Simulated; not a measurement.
**CaWO₄ in 7 trial structures**

CaWO₄ was placed in 7 structures, borrowed from other compounds or built from prototypes, and relaxed with PBEsol and then r2SCAN+rVV10 in a PAW code, symmetry kept. Energies are static, from a final single point; gaps are the least over its mesh and special points. Computed values alone, no measurements; non-magnetic cells, some hypothetical.

```json
{"start": "RbAlF4 type (No. 123)", "ends in": "P4/mmm", "volume (Å³/atom)": "14.53", "energy, r2SCAN+rVV10 (meV/atom)": "272", "gap, r2SCAN+rVV10 (eV)": "0.47", "shaken (PBEsol)": "falls 381 meV"}
{"start": "CaPbI4 type (No. 12)", "ends in": "C2/m", "volume (Å³/atom)": "12.79", "energy, r2SCAN+rVV10 (meV/atom)": "128", "gap, r2SCAN+rVV10 (eV)": "1.99", "shaken (PBEsol)": "falls 79 meV"}
{"start": "VBO4 type (No. 82)", "ends in": "F-43m", "volume (Å³/atom)": "32.53", "energy, r2SCAN+rVV10 (meV/atom)": "0", "gap, r2SCAN+rVV10 (eV)": "5.55", "shaken (PBEsol)": "returns (6 atoms)"}
{"start": "AlSbO4 type (No. 65)", "ends in": "Cmmm", "volume (Å³/atom)": "12.98", "energy, r2SCAN+rVV10 (meV/atom)": "5", "gap, r2SCAN+rVV10 (eV)": "1.90", "shaken (PBEsol)": "falls 94 meV"}
{"start": "InPS4 type (No. 82)", "ends in": "F-43m", "volume (Å³/atom)": "32.56", "energy, r2SCAN+rVV10 (meV/atom)": "0", "gap, r2SCAN+rVV10 (eV)": "5.55", "shaken (PBEsol)": "returns (6 atoms)"}
{"start": "WOF4 type (No. 79)", "ends in": "I4", "volume (Å³/atom)": "13.06", "energy, r2SCAN+rVV10 (meV/atom)": "789", "gap, r2SCAN+rVV10 (eV)": "0.32", "shaken (PBEsol)": "falls 848 meV"}
{"start": "NaHoF4 type (No. 123)", "ends in": "P4/mmm", "volume (Å³/atom)": "10.66", "energy, r2SCAN+rVV10 (meV/atom)": "295", "gap, r2SCAN+rVV10 (eV)": "metal", "shaken (PBEsol)": "falls 243 meV"}
```
Energies count from the lowest cell; the last column tells what a randomly displaced small cell does when relaxed without symmetry, which tests only the distortions that fit it.

The two lowest cells, from VBO4 type (No. 82) and AlSbO4 type (No. 65), differ by 5 meV an atom, too little for a functional to decide. With PBEsol alone and the shaken cells counted, the lowest of the cells computed is the shaken one from RbAlF4 type (No. 123) (C2), about 32 meV an atom below the lowest symmetric cell, that from VBO4 type (No. 82). Other structures, not tried here, could lie lower.

The start from InPS4 type (No. 82) relaxes into the same structure as VBO4 type (No. 82). The falls are PBEsol's, in meV an atom on the shaken cell's own mesh; a cell that falls isn't a minimum, and its place in the table may change once it distorts.

The cells in order of energy (the first three):
- VBO4 type (No. 82): F-43m, 32.53 Å³ an atom. Ca has 4 O at 2.21 Å; W has 4 O at 1.77 Å; O has 1 W at 1.77 Å and 1 Ca at 2.21 Å.
- AlSbO4 type (No. 65): Cmmm, 12.98 Å³ an atom. Ca is surrounded by 6 O at 2.26–2.36 Å; W is surrounded by 6 O at 1.84–1.98 Å and 2 W at 3.08 Å; O is surrounded by 1 W at 1.84 Å and 2 Ca at 2.26 Å; O is surrounded by 2 W at 1.98 Å and 1 Ca at 2.36 Å.
- CaPbI4 type (No. 12): C2/m, 12.79 Å³ an atom. Ca has 6 O at 2.28–2.42 Å; W has 6 O at 1.86–1.98 Å and 2 W at 3.11 Å; O has 2 W at 1.98 Å and 1 Ca at 2.42 Å; O has 1 W at 1.86 Å and 2 Ca at 2.28 Å.

The lowest symmetric cell:
```
Ca W O
1.0
    -3.25203    3.25203    4.61434
     3.25203   -3.25203    4.61434
     3.25203    3.25203   -4.61434
Ca W O
1 1 4
Direct
  0.00000 0.00000 0.00000
  0.25000 0.75000 0.50000
  0.13832 0.86121 0.27750
  0.13918 0.86168 0.72289
  0.58371 0.86082 0.72250
  0.13879 0.41629 0.27711
```

No spin-orbit coupling is included; it can move band edges with weight on the heavy atoms by tenths of an eV.

Wall-clock times with 6 atoms in the input: r2SCAN+rVV10 single point (7 runs), 13 to 54 s each; r2SCAN+rVV10 relaxation (7 runs), 22 s to 3.4 min each; PBEsol relaxation (14 runs), 11 s to 12 min each. They ran on 2 threads of various AMD EPYC and Arm Neoverse processors. Launch command: `dft run input.yaml --threads 2 --pin off --max-ram 2211MiB --backend cpu --events-out ev --progress --plain --runs-dir out`. The times give a sense of scale, and aren't a controlled comparison. The hosts were shared, so the times are rough. The program was a development build.
